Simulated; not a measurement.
## Al4Cr: checking an input

System: Al4Cr, a strained cell with displaced atoms (not relaxed); the cell holds 15 atoms.

Method: DFT, PBE, PAW, plane waves, scalar-relativistic.

```yaml
crystal:
  lattice:
    - [5.331966, -0.159562, -0.072653]
    - [2.935348, -8.790458, 0.123286]
    - [1.020731, 0.063739, -4.9151]
  atoms:
    - { symbol: Cr, position: [0.259565, 0.302552, 0.180496] }
    - { symbol: Cr, position: [0.568516, 0.716956, 0.149349] }
    - { symbol: Al, position: [0.365306, 0.958527, 0.9658] }
    - { symbol: Cr, position: [0.781468, 0.996438, 0.817099] }
    - { symbol: Al, position: [0.62357, 0.979511, 0.377868] }
    - { symbol: Al, position: [0.767474, 0.210592, 0.136281] }
    - { symbol: Al, position: [0.997003, 0.746021, 0.082011] }
    - { symbol: Al, position: [0.481061, 0.261676, 0.657628] }
    - { symbol: Al, position: [0.719294, 0.746916, 0.657171] }
    - { symbol: Al, position: [0.953821, 0.146147, 0.566018] }
    - { symbol: Al, position: [0.084222, 0.865165, 0.540244] }
    - { symbol: Al, position: [0.851567, 0.442299, 0.445392] }
    - { symbol: Al, position: [0.264096, 0.526509, 0.488624] }
    - { symbol: Al, position: [0.992552, 0.435115, 0.918336] }
    - { symbol: Al, position: [0.506406, 0.485653, 0.890242] }
hamiltonian:
  xc: pbe
  pseudopotentials: { kind: paw }
basis:
  ecutwfc: "420 ev/atom"
kpoints:
  mp_grid: { grid: [3, 2, 3] }
scf:
  occupations: { method: gaussian, width: 0.1 }
  lower_state_search: "off"
output:
  forces: true
  stress: true
```

Spin is off, though the compound may be magnetic.

Command:
```sh
dft run input.yaml --threads 2 --pin off --max-ram 5120MiB --backend cpu --events-out ev --progress --plain --runs-dir out
```

Machine: 2 threads of Intel(R) Xeon(R) 6975P-C (Granite Rapids) (shared host).

Q: Does the program run this input?

A: No, it refuses it: YAML parse error: error: line 26 column 12: unknown unit factor `ev/atom` [...]

Q: What has to change?

A: The fault: cutoff in an unknown unit. The cutoff is an energy, such as 420 eV. Without it the same cell converges in 8 iterations, with no gap on the k-mesh.
